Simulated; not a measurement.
BeTe: reading a single point

```
Be Te
1.0
     3.95210    0.00000    0.00000
     0.01199   -3.91041    0.00000
     0.00000    0.00000   32.08795
Be Te
6 6
Direct
  0.39459 0.61650 0.30697
  0.93278 0.11617 0.39351
  0.45794 0.58283 0.47996
  0.01902 0.07930 0.56531
  0.51702 0.56497 0.65157
  0.05755 0.06014 0.73469
  0.36643 0.09765 0.26531
  0.91231 0.63723 0.35454
  0.43977 0.12704 0.43620
  0.00897 0.58481 0.52192
  0.51116 0.11344 0.60784
  0.02619 0.59091 0.69642
```

Level: PBE, dipole correction along c, no spin polarisation; 420 eV; 5×5×1 Γ-centred mesh; fermi-dirac occupations (width 0.1 eV); the program, fixed geometry.

- At the Fermi level: It is a metal, with about 5.3 states/eV a cell as the mean within 0.25 eV of the Fermi level.
- Formation energy: 0.00 eV an atom against the elements' usual phases (free molecules for gases, crystals otherwise, with no correction for O₂ or N₂), too near zero to call. Relaxing would lower it.
- Forces: The largest is on Be3: 1.70 eV/Å, components (1.24, -1.05, -0.49). It makes 139° with the line to a nearest neighbour, Te10 at 2.23 Å, pointing away from it.

Origin: a slab in vacuum, so it need not be a known compound. Caveats: the exchange-correlation potential is rough where the density is thin; the k mesh is coarse if the cell is a metal; atoms or cell far from equilibrium; stress is the mean over slab and vacuum.

Cost: the run behind this (12 atoms in its input) needed 68 s (wall time) on 2 threads (processor not recorded). The program was a development build.
